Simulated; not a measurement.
**Ionic part of the dielectric constant of CsH, mode by mode**

All numbers below come from DFT PBEsol, scalar-relativistic, plane waves, PAW. Cutoff 420 eV, 8×8×8 k-points (Γ-centred), fixed occupations. No spin polarisation. Phonons by linear response, acoustic sum rule imposed.

The structure is cubic, space group Fm-3m (No. 225). Conventional cell: a = 6.317 Å, b = 6.317 Å, c = 6.317 Å, α = 90.00°, β = 90.00°, γ = 90.00°. Around Cs (site symmetry m-3m) lie 6 H at 3.16 Å. H (site symmetry m-3m) is surrounded by 6 Cs at 3.16 Å.

The cell is the ideal cubic rocksalt prototype. Spin–orbit coupling is left out, which matters for heavy elements.

The primitive cell has V = 63.03 Å³ and ε∞,xx = 3.231. Each polar mode adds Δε = (4.92064×10⁷/V)·S/ν² along x, with S its oscillator strength in e²/amu, ν in cm⁻¹ and V in Å³.

Task: From these modes, find each Δε and ε0,xx.
```csv
ν (cm⁻¹),S_xx (e²/amu)
378.6,1.275
```

Result:
```
ν (cm⁻¹)    Δε
   378.6  6.95
```

The sum is 6.945, so ε0,xx = 10.18; the run's tensor has 10.18.

Task: Where do the longitudinal modes lie for a wave vector along x?

Result: At 672 cm⁻¹. The Lyddane–Sachs–Teller product Π(ν_LO/ν_TO)² = 3.15 matches ε0/ε∞ = 3.15.

Cost: the PBEsol phonon run behind this took 52 s on one thread (processor not recorded). Launch command: `dft run input.yaml --threads 1 --pin off --max-ram 1228MiB --backend cpu --events-out ev --progress --plain --runs-dir out`. The program was a development build.
